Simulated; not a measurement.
The calculation used an electronic-structure code, DFT PBE, scalar-relativistic, plane waves, PAW. All cells share a 420 eV cutoff and Γ-centred k meshes spaced at most about 0.3 Å⁻¹ (about 0.25 or finer for metals, 2π included). No spin polarisation.

Each guess is relaxed in cell and atoms at zero pressure, on a coarse mesh first where it starts far from rest and then on a converged one. The steps can't lower the symmetry of the start, but it can rise. Energies are static (0 K, no zero-point motion).

Two unrelaxed guesses for AlB2As3:

Guess 1.

Space group Cmmm (No. 65). a = 5.242 Å, b = 9.470 Å, c = 4.375 Å, α = 90.00°, β = 90.00°, γ = 90.00°
| atom | site | symmetry | x | y | z |
| --- | --- | --- | --- | --- | --- |
| Al | 2a | mmm | 0.0000 | 0.0000 | 0.0000 |
| B | 4f | ..2/m | 0.7500 | 0.2500 | 0.5000 |
| As | 2c | mmm | 0.5000 | 0.0000 | 0.5000 |
| As | 4i | m2m | 0.0000 | 0.3321 | 0.0000 |

Guess 2.

Space group P6/mmm (No. 191). a = 5.940 Å, b = 5.940 Å, c = 3.278 Å, α = 90.00°, β = 90.00°, γ = 120.00°
```
atom  site  symmetry       x       y       z
  Al    1a     6/mmm  0.0000  0.0000  0.0000
   B    2c      -6m2  0.3333  0.6667  0.0000
  As    3g       mmm  0.5000  0.0000  0.5000
```

Problem. Which guess leads to the lower structure, and by how much?

Solution. Guess 1 ends lower, by 0.42 eV/atom. Guess 1: Cmmm at 18.1 Å³/atom → Cmmm at 16.0 Å³/atom; Guess 2: P6/mmm at 16.7 Å³/atom → P6/mmm at 15.7 Å³/atom. The shortest distance is 1.64 Å (B–B) in the end of guess 1 and 2.31 Å (B–As) in the end of guess 2. The end of guess 1 holds B–B chains (shortest 1.64 Å); in the end of guess 2 the shortest B–B distance is 3.10 Å. End of guess 1. Conventional cell: a = 3.281 Å, b = 14.393 Å, c = 4.068 Å. Around Al lie 8 As at 2.61–2.69 Å and 2 Al at 3.28 Å; B is surrounded by 2 B at 1.64 Å and 4 As at 2.64 Å; around As on a site of symmetry mmm lie 4 Al at 2.61 Å and 4 As at 2.95 Å; 1 more site not described. End of guess 2. Conventional cell: a = 5.922 Å, c = 3.103 Å. Al is surrounded by 2 Al at 3.10 Å, 12 As at 3.34 Å and 6 B at 3.42 Å; B is surrounded by 6 As at 2.31 Å, 2 B at 3.10 Å, 3 B at 3.42 Å and 3 Al at 3.42 Å; As is surrounded by 4 B at 2.31 Å, 6 As at 2.96–3.10 Å and 4 Al at 3.34 Å.

Ends held by symmetry can be saddle points. Neither end is the lowest form computed: that has Al and B ordered on zinc blende sites, space group I-4m2 (No. 119) and lies 0.48 eV/atom below the better end. Even the lowest of the cells shown lies +0.48 eV/atom against the elements. Some candidate types were left out of the draw beforehand, so a known form may be missing.
